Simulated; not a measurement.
Method: r2SCAN, collinear spin; PAW, plane waves to 500 eV, 5×5×5 Γ-centred mesh, fermi-dirac occupations (width 0.1 eV), atoms fixed.

Computed maps in the lattice plane spanned by b (left to right, 3.83 Å, 12 points from zero) and c (bottom to top, 3.95 Å, 12 points from zero), 89° apart, at height 0.526 along a. The fields are smooth PAW ones with compensation charges, not the true ones near nuclei.

Valence density. Digits on a logarithmic scale: 0 up to 0.03 e/Å³, each further digit a factor of 1.6, 9 from 1.3 e/Å³ up:
```
223589999642
333579997533
554457876545
886568997568
998689999789
999799999899
998689999789
987568997678
654456765445
333467886433
223589998532
123699999642
```

Spin density. Ten even steps from '0' (-0.01 e/Å³) to '9' (0.27 e/Å³):
```
000000000000
000000000000
000000000000
000011011000
000015652000
000004981000
000014662000
000011011000
000000000000
000000000000
000000000000
000000000000
```

Problem. The cell is LaTiO3. Which atoms lie within 0.2 Å of this plane, and where (fractions of b and c)?

Solution. O at (0.51, 0.98), O at (0.00, 0.50), Ti at (0.52, 0.50). The whole cell:
```
CELL_PARAMETERS angstrom
3.99698 0.01034 -0.04846
0.01034 3.83274 0.05033
-0.04846 0.05033 3.94456
ATOMIC_POSITIONS crystal
O 0.52566 0.50826 0.97618
O 0.99116 0.49317 0.51423
O 0.48801 0.00026 0.49508
Ti 0.50112 0.52114 0.49638
La 0.01420 0.01192 0.00156
```

No atom carries over 0.3 μB, and the net moment is 0.42 μB a cell; the state need not be the lowest.

Origin: a strained cell with displaced atoms, so it need not be a known compound. Caveats: the k mesh is coarse if the cell is a metal; atoms or cell far from equilibrium; f levels without a U or exact exchange are poorly placed.

Timing: the run behind this (5 atoms in its input) took 2.1 min (wall time) on one thread (processor not recorded). The program was a development build.
